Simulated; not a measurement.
## TiNi, a strained cell with displaced atoms

```xyz
4
Lattice="4.6940 0.0604 -0.0401 0.0550 4.1074 -0.0143 -0.3718 -0.0142 2.8660" Properties=species:S:1:pos:R:3 pbc="T T T"
Ni    0.6727    3.2705    2.8180
Ni    3.4301    0.9654    2.7846
Ti    1.3063    1.2906    1.4438
Ti    3.3388    3.0239    1.6501
```

Level: PBE, no spin polarisation; 420 eV; 4×5×6 (shifted by 0.5, 0.5, 0.5 steps) mesh; fermi-dirac occupations (width 0.1 eV); the program, fixed geometry.

Is it stable against the elements?

-0.20 eV an atom against the elements' usual phases (free molecules for gases, crystals otherwise, with no correction for O₂ or N₂), so it is bound against them; other compounds may still compete. Relaxing would lower it.

Metal or insulator?

It is a metal, with about 5 states/eV a cell as the mean within 0.25 eV of the Fermi level, mostly Ti d (60 %) and Ni d (28 %).

What does the stress say?

The pressure is 2.7 GPa (compression positive), so with the atoms held at these fractions the cell would first expand; the forces are large, so a full relaxation may end otherwise. The principal stresses -7.8, 6.5, 9.5 GPa differ, so its shape would change too.

Describe some of the short contacts.

Ni–Ti at 2.34 Å: least valence density 0.42 e/Å³ and ELF 0.20 there. Ni–Ni at 2.56 Å: least valence density 0.32 e/Å³ and ELF 0.33 there. Ti–Ti at 2.68 Å: least valence density 0.21 e/Å³ and ELF 0.13 there. These are pseudo-fields; inside the PAW spheres they differ from the all-electron ones.

Which atom feels the largest force, and which way?

The largest is on Ti4: 1.48 eV/Å, components (-0.15, 0.46, -1.40). It makes 101° with the line to a nearest neighbour, Ni2 at 2.34 Å.

How is the charge shared?

Bader charges in e: Ti +1.10 to +1.14, Ni -1.12. In the mean Ti gives up most and Ni takes most.

Origin: a strained cell with displaced atoms, so it need not be a known compound. Caveats: no spin polarisation, so a magnetic state may lie lower; the k mesh is coarse if the cell is a metal.

Cost: the run behind this (4 atoms in its input) took 60 s on one thread (processor not recorded). The program was a development build.
